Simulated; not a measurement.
Input and command of a plane-wave DFT calculation:

```yaml
crystal:
  lattice:
    - [4.0299586566, 0.0, 0.0]
    - [0.0, 4.0299586566, 0.0]
    - [0.0, 0.0, 6.4602458783]
  atoms:
    - { symbol: Li, position: [0.5, 0.0, 0.6453] }
    - { symbol: Li, position: [0.0, 0.5, 0.3547] }
    - { symbol: Ca, position: [0.0, 0.0, 0.0] }
    - { symbol: Ca, position: [0.5, 0.5, 0.0] }
    - { symbol: Ir, position: [0.5, 0.0, 0.1996] }
    - { symbol: Ir, position: [0.0, 0.5, 0.8004] }
basis:
  ecutwfc: 420
kpoints:
  mp_grid: { grid: [4, 4, 4] }
hamiltonian:
  xc: pbe
scf:
  occupations: { method: gaussian, width: 0.1 }
  lower_state_search: "off"
output:
  forces: true
  stress: true
  eigenvalues: true
relax:
  adjacent_minimum: "off"
  f_tol: 0.04
  max_steps: 70
  cell: { stress_tol: 0.4 }
```

```bash
dft run input.yaml --threads 1 --pin off --max-ram 2560MiB --backend cpu --events-out ev --progress --plain --runs-dir out
```

Processor: Arm Neoverse V2, 1 thread, on a host shared with other jobs.

Task: Estimate time, memory and problem size.

Result: About 36 s on 1 thread of Arm Neoverse V2 (shared host), peak memory 0.41 GiB. It solves 36 bands at 18 k points (the mesh reduced by symmetry) with about 2719 plane waves (on the last cell), in 59 SCF iterations over 9 ionic steps.
